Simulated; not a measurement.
**ZnCdSe₂ (P-4m2) at 2 levels of theory**

One geometry, relaxed with PBE; plane waves with PAW potentials, scalar-relativistic. No spin polarisation. Gaps are the least over mesh and band path; pressure is positive in compression, and isn't given for hybrids.

```
Zn Cd Se
1.0
     4.19848    0.00000    0.00000
     0.00000    4.19848    0.00000
     0.00000    0.00000    6.01453
Zn Cd Se
1 1 2
Direct
  0.50000 0.50000 0.50000
  0.00000 0.00000 0.00000
  0.00000 0.50000 0.27295
  0.50000 0.00000 0.72705
```

| level | cutoff (eV) | k mesh | gap (eV) | pressure (GPa) |
| --- | --- | --- | --- | --- |
| PBE | 420 | 6×6×6 | 0.70 | 0.0 |

**Question.** What comes out on the same cell with HSE06?

**Answer.**
| level | cutoff (eV) | k mesh | gap (eV) | pressure (GPa) |
| --- | --- | --- | --- | --- |
| HSE06 | 420 | 6×6×4 | 1.69 | - |

The cell was found from a structure generator's guess, not taken from experiment.

Time and hardware: 3 of the runs behind this (inputs of 4 atoms) took 83 s to 35 min of wall time each, on one thread of Intel Xeon at 2.7 GHz. The hosts were shared, and the program was a development build.
